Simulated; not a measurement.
The elements of this relaxed trial crystal are hidden behind letters.

```
lattice vectors (Å)
   3.1841    1.8383    4.6739
  -3.1841    1.8383    4.6739
   0.0000   -3.6767    4.6739
fractional positions
X 0.5000 0.1557 0.8443
X 0.8443 0.5000 0.1557
X 0.1557 0.8443 0.5000
Z 0.3362 0.3362 0.3362
Z 0.6638 0.6638 0.6638
```

All numbers below come from DFT PBE, scalar-relativistic, plane waves, PAW, and for the lanthanide a 4f-in-core norm-conserving potential. Cutoff 630 eV, Γ-centred 6×6×6 mesh (5-atom cell), Gaussian smearing of 0.10 eV, no spin polarisation.

| Quantity | Value |
| --- | --- |
| Space group | R32 (No. 155) |
| Conventional cell | a = 6.368 Å, c = 14.022 Å |
| Volume per atom | 32.83 Å³ |
| Density | 7.50 g/cm³ |
| Energy over the elements | −0.38 eV/atom |
| Gap on the 6×6×6 mesh of the 5-atom cell | 0 eV (a metal) |

Energies are uncorrected and count from the elements' standard states at the same level.

Q: X is a lanthanide and Z is a p-block element of period 5. Which elements are they?

A: X = Dy, Z = I, so the formula is Dy3I2. Density times volume gives a mean mass of 7.50 × 32.83/1.6605 = 148.3 u per atom, and this set has 148.3 u. Among the elements that the hints allow, noble gases aside, only these give it. Dy has 4 I at 3.16–3.17 Å and 6 Dy at 3.62–3.80 Å; around I lie 6 Dy at 3.16–3.17 Å and 3 I at 3.68 Å.

These runs have no spin–orbit coupling, which can matter for I. An odd number of valence electrons (the lanthanide is held trivalent, its 4f shell in the core) allows no gap without spin; another valence of the lanthanide, a larger cell or a magnetic state could open one. The cell is a metal run without spin; a magnetic state may lie lower. A structure relaxed within its symmetry needn't be a true minimum.

The lanthanide is trivalent by construction, without f bands, f moments or other valences. The reference runs of the other elements, and any phases without the lanthanide, used 420 eV, which shifts energies against them by under 10 meV/atom. The lanthanide's reference is the lowest of its hcp, dhcp and fcc cells.

Wall-clock times with 5 atoms in the input, where recorded: PBE single point, 14 s; PBE cell relaxation (2 runs), 4.5 to 4.9 min each. They ran on one thread of Intel Xeon at 2.5 GHz (Skylake/Cascade Lake). Launch command: `dft run input.yaml --threads 1 --pin off --max-ram 2560MiB --backend cpu --events-out ev --progress --plain --runs-dir out`. Each time covers all that its run computed. The hosts were shared, and the program was a development build.
